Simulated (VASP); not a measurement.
A run of VASP 6.6.1 is set up as follows.

INCAR

```
SYSTEM = SnS2
PREC = Accurate ; ENCUT = 520
EDIFF = 1E-6 ; ISMEAR = 0
SIGMA = 0.01 ; LREAL = .FALSE.
LASPH = .TRUE. ; NELM = 100
ALGO = Normal ; ISIF = 2
LWAVE = .FALSE. ; LCHARG = .TRUE.
GGA = PE ; LELF = .TRUE.
LVHAR = .TRUE. ; NBANDS = 20
```

File KPOINTS:

```
Automatic mesh
0
G
  6 6 6
  0 0 0
```

POSCAR

```
SnS2
1.0
    1.7895413988      1.0331922083      6.0811431723
   -1.7895413988      1.0331922083      6.0811431723
    0.0000000000     -2.0663844167      6.0811431723
Sn S
1 2
Direct
    0.0000016245      0.0000016245      0.0000016245
    0.4211326501      0.4211326501      0.4211326501
    0.2455323921      0.2455323921      0.2455323921
```

Potentials or basis: VASP PAW PBE potentials, release 64 (Sn_d, S).

Launch:

```sh
$ cat potpaw_PBE.64/Sn_d/POTCAR potpaw_PBE.64/S/POTCAR > POTCAR
$ mpirun -np 1 vasp_std > vasp.out
```

What does it give for the band gap on the k mesh?

0.57 eV, indirect (least direct gap 0.89 eV).

Estimate the pressure.

2.9 GPa.

Forces on the atoms (eV/Å):
```
Sn   0.000  0.000 -0.002
S    0.000  0.000  0.208
S    0.000  0.000 -0.206
```

Caveat: spin-orbit coupling is left out, which moves the levels of the heavy elements. A k mesh can miss the band edges.

The PBE single point behind this (3 atoms in its input) took 46 s on one MPI rank of Intel Xeon 6975P-C (Granite Rapids). The host was shared with other jobs.
